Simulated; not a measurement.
All numbers below come from an electronic-structure code, DFT PBE, scalar-relativistic, plane waves, PAW. All cells share a 420 eV cutoff and Γ-centred k meshes spaced at most about 0.3 Å⁻¹ (2π included). No spin polarisation.

Temperature and zero-point effects are left out.

Two relaxed structures of BeZn5O6:

A.

```
CELL_PARAMETERS angstrom
2.97631 0.00000 0.00000
-1.48816 2.57756 0.00000
0.00000 0.00000 14.82878
ATOMIC_POSITIONS crystal
Be 0.00000 0.00000 0.50000
Zn 0.33333 0.66667 0.82765
Zn 0.66667 0.33333 0.65527
Zn 0.33333 0.66667 0.34473
Zn 0.66667 0.33333 0.17235
Zn 0.00000 0.00000 0.00000
O 0.00000 0.00000 0.74140
O 0.33333 0.66667 0.56713
O 0.66667 0.33333 0.43287
O 0.00000 0.00000 0.25860
O 0.33333 0.66667 0.08619
O 0.66667 0.33333 0.91381
```

B.

```
CELL_PARAMETERS angstrom
2.13827 -6.47610 0.00000
2.13827 6.47610 0.00000
0.00000 0.00000 4.19624
ATOMIC_POSITIONS crystal
Be 0.00000 0.00000 0.00000
Zn 0.34180 0.65820 0.00000
Zn 0.65820 0.34180 0.00000
Zn 0.50000 0.50000 0.50000
Zn 0.83810 0.16190 0.50000
Zn 0.16190 0.83810 0.50000
O 0.32668 0.67332 0.50000
O 0.67332 0.32668 0.50000
O 0.00000 0.00000 0.50000
O 0.86204 0.13796 0.00000
O 0.13796 0.86204 0.00000
O 0.50000 0.50000 0.00000
```

Task: Which is lower in energy, and by how much?

Result: A is lower, by 10 meV/atom. A has Be and Zn ordered on rock salt sites, space group P-3m1 (No. 164), 9.5 Å³/atom and a gap of 1.23 eV on its mesh; B has Be and Zn ordered on rock salt sites, space group Cmmm (No. 65), 9.7 Å³/atom and a gap of 0.75 eV. Counting O atoms around Be and Zn (those within 1.25 times the shortest such distance or 1.15 times the sum of covalent radii, 1.27 where that leaves under three; a plus sign parts nearer from farther groups; the shortest distance is added where it exceeds 1.18 times the sum of covalent radii; a slash parts the counts of unlike sites), A has Be 6 from 2.0 Å, Zn 6 and B has Be 2+4, Zn 5/6. Both come from invented guesses.

Kohn–Sham gaps at this level usually fall short of measured ones. Cells relaxed within their symmetry can be saddle points.
